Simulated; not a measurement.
Molecular dynamics on a 2×2×1 supercell (16 atoms) of Hg2TeO (ordering on zincblende), relaxed with r2SCAN. Forces come from r2SCAN: a Nosé-Hoover thermostat at fixed volume, 100 K, steps of 2 fs. Spin polarisation is off, nuclei are classical, and the run is far too short for thermal averages. The structure comes from a prototype and may be hypothetical.

```yaml
crystal:
  lattice:
    - [8.4780921306, 0.0, 0.0]
    - [0.0, 8.4780921306, 0.0]
    - [0.0, 0.0, 5.6102395464]
  atoms:
    - { symbol: O, position: [0.0, 0.0, 0.0] }
    - { symbol: Hg, position: [0.0, 0.25, 0.8265721723] }
    - { symbol: Te, position: [0.25, 0.25, 0.5] }
    - { symbol: Hg, position: [0.25, 0.0, 0.1734278277] }
    - { symbol: O, position: [0.0, 0.5, 0.0] }
    - { symbol: Hg, position: [0.0, 0.75, 0.8265721723] }
    - { symbol: Te, position: [0.25, 0.75, 0.5] }
    - { symbol: Hg, position: [0.25, 0.5, 0.1734278277] }
    - { symbol: O, position: [0.5, 0.0, 0.0] }
    - { symbol: Hg, position: [0.5, 0.25, 0.8265721723] }
    - { symbol: Te, position: [0.75, 0.25, 0.5] }
    - { symbol: Hg, position: [0.75, 0.0, 0.1734278277] }
    - { symbol: O, position: [0.5, 0.5, 0.0] }
    - { symbol: Hg, position: [0.5, 0.75, 0.8265721723] }
    - { symbol: Te, position: [0.75, 0.75, 0.5] }
    - { symbol: Hg, position: [0.75, 0.5, 0.1734278277] }
kpoints:
  mp_grid: { grid: [2, 2, 2] }
hamiltonian:
  xc: r2scan
scf:
  occupations: { method: fermi_dirac, width: 0.02 }
md:
  ensemble: nvt_nose_hoover
  temperature: 100
  timestep: 2.0
  n_steps: 30
  initial_velocities: maxwell_boltzmann
  seed: 4404
```

Command: `dft run input.yaml --threads 4 --pin off --max-ram 3686MiB --backend cpu --events-out ev --progress --plain --runs-dir out`.

| step | t (fs) | T (K) | free energy F from step 0 (meV/atom) | kinetic energy (meV/atom) | largest force (eV/Å) |
| --- | --- | --- | --- | --- | --- |
| 0 | 0 | 100 | 0.0 | 12.1 | 0.10 |
| 1 | 2 | 100 | 0.1 | 12.1 | 0.11 |
| 2 | 4 | 98 | 0.2 | 11.9 | 0.12 |
| 3 | 6 | 96 | 0.5 | 11.6 | 0.18 |
| 4 | 8 | 93 | 0.8 | 11.3 | 0.23 |
| 5 | 10 | 90 | 1.3 | 10.9 | 0.27 |
| 6 | 12 | 86 | 1.7 | 10.4 | 0.31 |
| 7 | 14 | 81 | 2.3 | 9.9 | 0.35 |
| 8 | 16 | 77 | 2.8 | 9.3 | 0.39 |
| 9 | 18 | 72 | 3.4 | 8.8 | 0.42 |
| 10 | 20 | 68 | 3.9 | 8.3 | 0.45 |
| 11 | 22 | 64 | 4.4 | 7.8 | 0.47 |
| 12 | 24 | 60 | 4.8 | 7.3 | 0.49 |
| 13 | 26 | 57 | 5.2 | 6.9 | 0.50 |
| 14 | 28 | 55 | 5.6 | 6.6 | 0.51 |
| 15 | 30 | 53 | 5.8 | 6.4 | 0.52 |
| 16 | 32 | 52 | 6.0 | 6.3 | 0.53 |
| 17 | 34 | 51 | 6.0 | 6.2 | 0.53 |
| 18 | 36 | 52 | 6.0 | 6.3 | 0.52 |

The temperature starts at 100 K, is lowest at step 17 (51 K, 34 fs) and ends at 52 K. The thermostat hasn't had time to restore it. The atoms start on their lattice sites with kinetic energy alone, so much of it first passes into potential energy. By the last step the atoms have moved 0.06 Å in the root mean square, the drift of the whole cell taken out, 0.17 Å at most. The job's limit cut the run after 18 of 30 steps.

Positions (Å) and forces (eV/Å) at step 18:
```
O    0.035   0.016  -0.014    -0.074  -0.034   0.046
Hg   0.004   2.126   4.650     0.012  -0.120  -0.095
Te   2.158   2.127   2.803    -0.319  -0.012   0.139
Hg   2.164  -0.004   0.965    -0.226   0.035  -0.073
O   -0.155   4.236  -0.089     0.488   0.074   0.170
Hg   0.003   6.357   4.617     0.017   0.102   0.059
Te   2.134   6.383   2.804    -0.249  -0.109  -0.267
Hg   2.116   4.237   0.976    -0.222   0.073  -0.004
O    4.233   0.056   0.052     0.136  -0.219  -0.274
Hg   4.221   2.119   4.684     0.164  -0.120   0.036
Te   6.328   2.138   2.757     0.050  -0.082  -0.012
Hg   6.376  -0.030   0.982     0.134   0.128  -0.104
O    4.180   4.190  -0.016     0.130   0.294   0.052
Hg   4.217   6.335   4.633     0.076   0.060   0.231
Te   6.324   6.374   2.828     0.095  -0.101   0.088
Hg   6.354   4.250   0.958    -0.213   0.030   0.008
```

Timing: the r2SCAN dynamics run behind this (16 atoms in its input) was stopped at its time limit after 7.6 min of wall time on 4 threads (processor not recorded). The program was a development build.
